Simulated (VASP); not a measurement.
The system is SrTe.

```
Sr Te
1.0
     0.31035    3.81318    3.81318
     3.81318    0.31035    3.81318
     3.81318    3.81318    0.31035
Sr Te
1 1
Direct
  0.00830 0.00830 0.00830
  0.24170 0.24170 0.24170
```

The cell was built by a generator and needn't be a form met in nature.

The cell isn't the ideal one: epitaxial_111 strain -6.0%.

Base run:

```yaml
Program: VASP 6.6.1
Functional: PBE
Potentials_or_basis: VASP PAW PBE potentials, release 64 (Sr_sv, Te)
Cutoff: 520 eV
k_mesh: 6 × 6 × 6
Occupations: fermi-dirac, width 0.02 eV
Spin: no spin polarisation
```

Its results: band gap on the k mesh 2.59 eV, indirect (least direct gap 2.75 eV); pressure 1.3 GPa.

**Question.** The run is repeated on the same cell with these changes: functional from PBE to r2SCAN; occupations from fermi-dirac, width 0.02 eV to gaussian, width 0.01 eV. What comes out?

**Answer.** Band gap on the k mesh 3.03 eV, indirect (least direct gap 3.20 eV); pressure 1.2 GPa.

Caveats: spin-orbit coupling is left out, which moves the levels of the heavy elements; the PAW data sets were made with another functional, which shifts forces and pressure a little (some runs).

A k mesh can miss the band edges.

Not every run made on this cell is shown here.

Wall time of the runs with 2 atoms in the input: PBE single point, 36 s; r2SCAN single point, 2 min. They ran on one MPI rank of Intel Xeon Platinum 8488C (Sapphire Rapids). Launch command: `mpirun -np 1 vasp_std > vasp.out`. This isn't a like-for-like benchmark. The hosts were shared with other jobs, which can slow a run.
